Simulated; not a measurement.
## 6 guesses for SnGe3 and where they end

The calculation used DFT PBE, scalar-relativistic, plane waves, PAW. Settings: cutoff 420 eV, Γ-centred meshes spaced at most about 0.3 Å⁻¹, and about 0.25 Å⁻¹ or finer for metals (2π included), Gaussian smearing. No spin polarisation in the final relaxations.

Each guess was relaxed in cell and atoms at zero pressure, within the symmetry of its start. These are static total energies at zero pressure. Coordination counts Ge atoms around Sn (those within 1.25 times the shortest such distance or 1.15 times the sum of covalent radii; a plus sign parts nearer from farther groups; the shortest distance is added where it is long for a bond).

| guess | made from | start group | V start (Å³/atom) | end group | V end (Å³/atom) | coordination at the end | gap on mesh (eV) | E over the lowest end (meV/atom) |
| --- | --- | --- | --- | --- | --- | --- | --- | --- |
| 1 | random cell | Im-3m | 20.6 | Im-3m | 22.4 | Sn 6 | 0 | 10 |
| 2 | random cell | Immm | 21.6 | I4/mmm | 22.3 | Sn 6 | 0 | 0 |
| 3 | random cell | P6/mmm | 26.6 | ? | ? | ? | ? | ? |
| 4 | Cu3Sn type | Fm-3m | 19.0 | Fm-3m (BiF3 (D0_3)) | 21.3 | Sn 8+6 | 0 | 69 |
| 5 | Tm3Mg type | P4/mmm | 27.6 | P4/mmm | 21.5 | Sn 8+2 from 3.2 Å | 0 | 35 |
| 6 | SmIn3 type | Pm-3m | 20.3 | Pm-3m (Cu3Au (L1_2)) | 21.7 | Sn 12 from 3.1 Å | 0 | 65 |

Guess 3 as it starts:

Space group P6/mmm (No. 191). a = 4.247 Å, b = 4.247 Å, c = 6.808 Å, α = 90.00°, β = 90.00°, γ = 120.00°
```tsv
atom	site	symmetry	x	y	z
Sn	1b	6/mmm	0.0000	0.0000	0.5000
Ge	2c	-6m2	0.3333	0.6667	0.0000
Ge	1a	6/mmm	0.0000	0.0000	0.0000
```

Task: Fill in the missing row: what does this guess relax into, and where does it rank?

Result: It ends in space group P6/mmm (No. 191), with a = 4.900 Å, c = 5.451 Å, 28.3 Å³/atom and no gap. It lies 0.37 eV/atom over the lowest end, above guess 4 and so the highest of the set. Counting Ge atoms around Sn, this end has Sn 2 and the lowest (guess 2) has Sn 6.

```yaml
crystal:
  lattice:
    - [4.89977, 0.00000, 0.00000]
    - [-2.44988, 4.24332, 0.00000]
    - [0.00000, 0.00000, 5.45086]
  atoms:
    - { symbol: Sn, position: [0.00000, 0.00000, 0.50000] }
    - { symbol: Ge, position: [0.33333, 0.66667, 0.00000] }
    - { symbol: Ge, position: [0.66667, 0.33333, 0.00000] }
    - { symbol: Ge, position: [0.00000, 0.00000, 0.00000] }
```

The zero of energy is the elements' standard structures at the same level; no fitted shifts are applied. The references include grey tin.

Task: Is the lowest end bound against the elements?

Result: No: its formation energy is +0.23 eV/atom. A positive value: parting into the elements would lower its energy.

For metals, differences of a few meV/atom aren't resolved. Cells relaxed within their symmetry can be saddle points. A lower structure may well exist outside this small set. Some types were kept out of the candidates beforehand, so the set may lack a known form.

Time and hardware: 6 of the runs behind this (PBE cell relaxation; inputs of 4 atoms) needed 77 s to 12 min of wall time each (median 3.5 min), on one thread of Intel Xeon at 2.5 GHz (Skylake/Cascade Lake). Launch command: `dft run input.yaml --threads 1 --pin off --max-ram 2560MiB --backend cpu --events-out ev --progress --plain --runs-dir out`. The hosts were shared with other jobs. The program was a development build.
